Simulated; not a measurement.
**Cs$_{2}$KLuF$_{6}$: reading a single point**

```
CELL_PARAMETERS angstrom
0.00000 4.55005 4.55005
4.55005 0.00000 4.55005
4.55005 4.55005 0.00000
ATOMIC_POSITIONS crystal
F 0.78500 0.21500 0.21500
F 0.21500 0.78500 0.21500
F 0.21500 0.78500 0.78500
F 0.78500 0.21500 0.78500
F 0.21500 0.21500 0.78500
F 0.78500 0.78500 0.21500
K 0.50000 0.50000 0.50000
Lu 0.00000 0.00000 0.00000
Cs 0.25000 0.25000 0.25000
Cs 0.75000 0.75000 0.75000
```

Method: PBE, no spin polarisation; PAW, plane waves to 420 eV, 5×5×5 Γ-centred mesh, fermi-dirac occupations (width 0.0384 eV), atoms fixed.

- Electronic structure: The gap is 4.37 eV, direct at the points sampled.
- Forces: The largest is on F4 (and as large on other atoms): 4.04 eV/Å, components (0.00, -4.04, 0.00). It makes 180° with the line to a nearest neighbour, Lu8 at 1.96 Å, pointing away from it.
- Formation energy: -3.10 eV an atom against the elements' usual phases (free molecules for gases, crystals otherwise, with no correction for O₂ or N₂), so it is bound against them; other compounds may still compete. Relaxing would lower it.
- Stress: The pressure is 15.2 GPa (compression positive), so with the atoms held at these fractions the cell would first expand; the forces are large, so a full relaxation may end otherwise.

Origin: a known structure type with other elements, at an estimated volume, so it need not be a known compound. Caveats: atoms or cell far from equilibrium.

Run time: the run behind this (10 atoms in its input) took 72 s (wall time) on one thread (processor not recorded). The program was a development build.
